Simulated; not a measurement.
This run works on a generated trial structure, not on a known crystal.

Input and command of a plane-wave DFT calculation:

```yaml
crystal:
  lattice:
    - [3.79009742, 0.0, 0.0]
    - [0.0, 3.79009742, 0.0]
    - [0.0, 0.0, 3.3407842]
  atoms:
    - { symbol: Fe, position: [0.0, 0.5, 0.0], spin: 4.0 }
    - { symbol: Fe, position: [0.5, 0.0, 0.0], spin: 4.0 }
    - { symbol: As, position: [0.0, 0.0, 0.0] }
basis:
  ecutwfc: 420
kpoints:
  mp_grid: { grid: [5, 5, 6] }
hamiltonian:
  xc: pbe
scf:
  occupations: { method: gaussian, width: 0.2 }
  lower_state_search: "off"
output:
  forces: true
  stress: true
  eigenvalues: true
  populations: true
magnetization:
  spin_polarized: true
relax:
  adjacent_minimum: "off"
  f_tol: 0.08
  max_steps: 16
  cell: { stress_tol: 0.8 }
```

```bash
dft run input.yaml --threads 1 --pin off --max-ram 2560MiB --backend cpu --events-out ev --progress --plain --runs-dir out
```

Processor: Intel(R) Xeon(R) Processor @ 2.70GHz, 1 thread, on a host shared with other jobs.

Q: Estimate time, memory and problem size.

A: About 98 s, peak memory 0.41 GiB. It solves 33 bands at 24 k points (after reduction by symmetry) with about 1105 plane waves (on the last cell), in 133 SCF iterations over 13 ionic steps.
